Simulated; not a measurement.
## Energy ranking of Sc₄SiS₂ structures

Level of theory: DFT PBE, scalar-relativistic, plane waves, PAW. All cells share a 420 eV cutoff and Γ-centred k meshes spaced at most about 0.3 Å⁻¹ (about 0.25 or finer for metals, 2π included). No spin polarisation.

The zero of energy is the elements' standard structures at the same level; no fitted shifts are applied.

Temperature and zero-point effects are left out. The comparison covers the computed candidates alone. The k mesh leaves some 4 meV/atom of noise in the energy of each metallic cell. The reference form of S is held partly by dispersion forces, which this level lacks.

Invented guesses were relaxed alike, and ends that match in structure were merged. ΔE counts from the first row. Coordination counts S or Si atoms around Sc (for each partner element, those within 1.25 times its shortest distance or 1.15 times the sum of covalent radii, where it is the nearest in units of that sum or under 1.3; a slash parts the counts of unlike sites). The ends were matched against large subsets of the Crystallography Open Database and the Materials Project, so a missing match doesn't prove that a structure is unreported.

| # | reached from | type and space group | atoms | Å³/atom | coordination | ΔE (meV/atom) | gap on mesh (eV) | in databases |
| --- | --- | --- | --- | --- | --- | --- | --- | --- |
| 1 | Li2CuF4 type (Cmmm) | Cmmm (No. 65) | 7 | 20.3 | Sc 4/5 | 0 | 0.00 | no match |
| 2 | LiZr2S4 type (P2/m) | P2/m (No. 10) | 7 | 20.3 | Sc 4/5 | 2 | 0.00 | no match |
| 3 | a cell proposed by chemical analogy | I-42d (No. 122) | 14 | 18.0 | Sc 6 | 20 | 0.00 | no match |
| 4 | a cell proposed by chemical analogy | P4/mmm (No. 123) | 7 | 20.4 | Sc 4/6 | 34 | 0.00 | no match |
| 5 | a cell proposed by chemical analogy | R-3m (No. 166) | 7 | 19.8 | Sc 3/6 | 54 | 0.00 | no match |
| 6 | a cell proposed by chemical analogy | P-3m1 (No. 164) | 7 | 19.9 | Sc 3/6 | 99 | 0.00 | no match |

The first two are tied within the noise. The first: Space group Cmmm (No. 65), orthorhombic, a = 7.325 Å, b = 10.432 Å, c = 3.721 Å. Sc on a site of symmetry m2m has 1 Si at 2.59 Å and 4 S at 2.61 Å; Sc on a site of symmetry 2mm has 2 S at 2.61 Å and 2 Si at 2.63 Å; around Si lie 6 Sc at 2.59–2.63 Å; S is surrounded by 6 Sc at 2.61 Å. Its energy over the elements is −1.26 eV/atom. It lies below the elements, which doesn't yet make it stable against other compounds or structures. An observed structure of this formula, if there is one, may be missing.

```xyz
7
Lattice="3.6623 -5.2160 0.0000 3.6623 5.2160 0.0000 0.0000 0.0000 3.7205" Properties=species:S:1:pos:R:3 pbc="T T T"
Sc    3.6623   -2.6249    0.0000
Sc    1.8569    0.0000    1.8603
Sc    5.4676    0.0000    1.8603
Sc    3.6623    2.6249    0.0000
Si    0.0000    0.0000    0.0000
S     1.8311   -2.6080    1.8603
S     1.8311    2.6080    1.8603
```

The second: Space group P2/m (No. 10), monoclinic, a = 6.302 Å, b = 3.679 Å, c = 6.491 Å, β = 109.0°. Sc on its first site is surrounded by 3 S at 2.59–2.60 Å and 2 Si at 2.63 Å; Sc on its second site is surrounded by 3 S at 2.59–2.61 Å and 1 Si at 2.62 Å; Si has 6 Sc at 2.62–2.63 Å; S on its first site is surrounded by 6 Sc at 2.59–2.60 Å; 1 more site not described. Counting S or Si atoms around Sc, the first and the second both have Sc 4/5. Cells relaxed within their symmetry can be saddle points.

```cif
data_structure
_symmetry_space_group_name_H-M 'P2/m'
_symmetry_Int_Tables_number 10
_cell_length_a 6.3015
_cell_length_b 3.6789
_cell_length_c 6.4909
_cell_angle_alpha 90.000
_cell_angle_beta 109.015
_cell_angle_gamma 90.000
_cell_volume 142.26
loop_
_atom_site_label
_atom_site_type_symbol
_atom_site_symmetry_multiplicity
_atom_site_Wyckoff_symbol
_atom_site_fract_x
_atom_site_fract_y
_atom_site_fract_z
_atom_site_occupancy
Sc1 Sc 2 n 0.75060 0.50000 0.75391 1
Sc2 Sc 2 m 0.24953 0.00000 0.75312 1
Si1 Si 1 g 0.50000 0.00000 0.50000 1
S1 S 1 a 0.00000 0.00000 0.00000 1
S2 S 1 e 0.50000 0.50000 0.00000 1
```
